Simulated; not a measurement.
Computed with DFT PBE, scalar-relativistic, plane waves, PAW. Settings: cutoff 420 eV, Γ-centred meshes spaced at most about 0.3 Å⁻¹, and about 0.25 Å⁻¹ or finer for metals (2π included), Gaussian smearing. No spin polarisation.

Temperature and zero-point effects are left out.

Problem. Order these relaxed structures of Y3C2 by energy, lowest first, with the energy over the lowest of them.
1.

```cif
data_structure
_symmetry_space_group_name_H-M 'P-62m'
_symmetry_Int_Tables_number 189
_cell_length_a 6.3125
_cell_length_b 6.3125
_cell_length_c 3.2489
_cell_angle_alpha 90.000
_cell_angle_beta 90.000
_cell_angle_gamma 120.000
_cell_volume 112.12
loop_
_atom_site_label
_atom_site_type_symbol
_atom_site_symmetry_multiplicity
_atom_site_Wyckoff_symbol
_atom_site_fract_x
_atom_site_fract_y
_atom_site_fract_z
_atom_site_occupancy
Y1 Y 3 g 0.40791 0.40791 0.50000 1
C1 C 2 c 0.33333 0.66667 0.00000 1
```

2.

```cif
data_structure
_symmetry_space_group_name_H-M 'Cmmm'
_symmetry_Int_Tables_number 65
_cell_length_a 5.4795
_cell_length_b 11.5320
_cell_length_c 3.2932
_cell_angle_alpha 90.000
_cell_angle_beta 90.000
_cell_angle_gamma 90.000
_cell_volume 208.10
loop_
_atom_site_label
_atom_site_type_symbol
_atom_site_symmetry_multiplicity
_atom_site_Wyckoff_symbol
_atom_site_fract_x
_atom_site_fract_y
_atom_site_fract_z
_atom_site_occupancy
Y1 Y 2 d 0.00000 0.00000 0.50000 1
Y2 Y 4 j 0.00000 0.34780 0.50000 1
C1 C 4 g 0.63144 0.00000 0.00000 1
```

3.

```cif
data_structure
_symmetry_space_group_name_H-M 'P-3m1'
_symmetry_Int_Tables_number 164
_cell_length_a 3.6298
_cell_length_b 3.6298
_cell_length_c 9.2527
_cell_angle_alpha 90.000
_cell_angle_beta 90.000
_cell_angle_gamma 120.000
_cell_volume 105.58
loop_
_atom_site_label
_atom_site_type_symbol
_atom_site_symmetry_multiplicity
_atom_site_Wyckoff_symbol
_atom_site_fract_x
_atom_site_fract_y
_atom_site_fract_z
_atom_site_occupancy
Y1 Y 1 a 0.00000 0.00000 0.00000 1
Y2 Y 2 d 0.33333 0.66667 0.70415 1
C1 C 2 d 0.33333 0.66667 0.17257 1
```

4.

```cif
data_structure
_symmetry_space_group_name_H-M 'Pn-3m:1'
_symmetry_Int_Tables_number 224
_cell_length_a 5.9302
_cell_length_b 5.9302
_cell_length_c 5.9302
_cell_angle_alpha 90.000
_cell_angle_beta 90.000
_cell_angle_gamma 90.000
_cell_volume 208.55
loop_
_atom_site_label
_atom_site_type_symbol
_atom_site_symmetry_multiplicity
_atom_site_Wyckoff_symbol
_atom_site_fract_x
_atom_site_fract_y
_atom_site_fract_z
_atom_site_occupancy
Y1 Y 6 d 0.00000 0.50000 0.50000 1
C1 C 4 b 0.25000 0.25000 0.25000 1
```

Solution. 3 (0 meV/atom), 2 (222 meV/atom), 1 (386 meV/atom), 4 (693 meV/atom). Forms: cell 3 P-3m1; cell 2 Cmmm; cell 1 P-62m; cell 4 Pn-3m. Counting C atoms around Y (those within 1.25 times the shortest such distance or 1.15 times the sum of covalent radii, 1.27 where that leaves under three; a slash parts the counts of unlike sites): cell 3 has Y 3/6; cell 2 has Y 4; cell 1 has Y 4; cell 4 has Y 4. Cell 2 holds C–C pairs (shortest 1.44 Å) (bonds between like non-metal atoms; other contacts aren't counted). All come from invented guesses.

Cells relaxed within their symmetry can be saddle points. Some types were kept out of the candidates beforehand, so the set may lack a known form.
